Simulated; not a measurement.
Mn, dhcp: geometry optimisation

The calculation used DFT, PBEsol, plane waves (420 eV) with PAW, scalar-relativistic. The PAW files were generated under PBE, with cores re-solved for the functional.

k-point mesh 14×14×4, Fermi-Dirac smearing 0.05 eV, starting moments 3.00 ×2, -3.00 ×2 μB. Cell and atoms relax.

Starting structure:

```
Mn
1.0
     2.55179    0.00000    0.00000
    -1.27589    2.20991    0.00000
     0.00000    0.00000    8.33414
Mn
4
Cartesian
  0.0000 0.0000 0.0000
  0.0000 0.0000 4.1671
  0.0000 1.4733 2.0835
  1.2759 0.7366 6.2506
```

What cell does the relaxation end in?

P6_3/mmc with a = 2.454 Å, c = 7.917 Å (c/a = 3.226); 10.32 Å³ per atom against 11.75 at the start (-12.2 %).

How much energy does the relaxation gain?

137.3 meV per atom.

Path of the relaxation (the plane waves are chosen anew near the end, which can shift the energy a little):

```csv
step,E − E(final) (meV/atom),V (Å³/atom),P (GPa),max force (eV/Å)
0,137.29,11.750,-24.85,0.000
1,17.93,10.767,-11.96,0.000
2,13.02,9.968,11.70,0.000
3,-0.18,10.348,-0.82,0.000
4,-0.27,10.323,-0.05,0.000
5,-0.27,10.321,0.00,0.000
6,0.00,10.321,0.00,0.000
```

Which magnetic state does it end in?

non-magnetic.

The PBEsol relaxation behind this (4 atoms in its input) took 1.7 min of wall time on 2 threads of Arm Neoverse V1. The host was shared, and the program was a development build.
